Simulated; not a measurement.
All numbers below come from an electronic-structure code, DFT PBE, scalar-relativistic, plane waves, PAW. All cells share a 420 eV cutoff and Γ-centred k meshes spaced about 0.3 Å⁻¹ or finer (0.25 for metals, 2π included). Collinear spin where magnetic atoms keep a moment.

Temperature and zero-point effects are left out.

Two forms of IrPt2 were relaxed alike.

A. (no moments)

```
CELL_PARAMETERS angstrom
2.79533 0.00000 0.00000
-1.39766 2.42082 0.00000
0.00000 0.00000 6.76420
ATOMIC_POSITIONS crystal
Ir 0.00000 0.00000 0.00000
Pt 0.33333 0.66667 0.32843
Pt 0.66667 0.33333 0.67157
```

B. (no moments)

```
CELL_PARAMETERS angstrom
-1.39825 1.96013 4.17173
1.39825 -1.96013 4.17173
1.39825 1.96013 -4.17173
ATOMIC_POSITIONS crystal
Ir 0.00000 0.00000 0.00000
Pt 0.33514 0.33514 0.00000
Pt 0.66486 0.66486 0.00000
```

Question: Which placement of the atoms is lower in energy, and by how much?

Answer: A is lower, by 27 meV/atom. The two share one framework of sites and differ in which element sits where. A has Ir and Pt ordered on fcc sites, space group P-3m1 (No. 164), 15.3 Å³/atom and no gap on its mesh; B has Ir and Pt ordered on fcc sites, space group Immm (No. 71), 15.2 Å³/atom and no gap. Counting all near atoms (those within 1.25 times the shortest distance at each site), A and B both have Ir 12, Pt 12. Even the lower one lies +0.07 eV/atom against the reference forms of the elements (uncorrected), so neither is stable at this level. In A, Ir has 6 Pt at 2.75 Å and 6 Ir at 2.80 Å; Pt has 3 Ir at 2.75 Å and 9 Pt at 2.80–2.83 Å. In B, Ir is surrounded by 10 Pt at 2.77–2.80 Å and 2 Ir at 2.80 Å; Pt is surrounded by 7 Pt at 2.75–2.80 Å and 5 Ir at 2.77–2.80 Å. Both come from trial cells of a structure search, whose lowest cell (P4/nmm, 15.3 Å³/atom) lies 54 meV/atom below the lower of the two.

For metals, differences of a few meV/atom aren't resolved. Spin–orbit coupling, which can matter for Ir and Pt, is left out. Trial moments fell under 0.15 μB along the way in P-3m1 and Immm; another start might hold them. With atoms moved at random, A came back. B had no clear such test and can be a saddle point.

Wall times, where recorded: PBE single point (2 runs, 3 atoms), 5.8 to 18 s each; PBE cell relaxation (3 runs, 3 to 6 atoms), 75 s to 2 min each. They ran on one thread of Intel Xeon Platinum 8488C (Sapphire Rapids). Launch command: `dft run input.yaml --threads 1 --pin off --max-ram 2560MiB --backend cpu --events-out ev --progress --plain --runs-dir out`. This isn't a like-for-like benchmark. The hosts were shared, and the program was a development build.
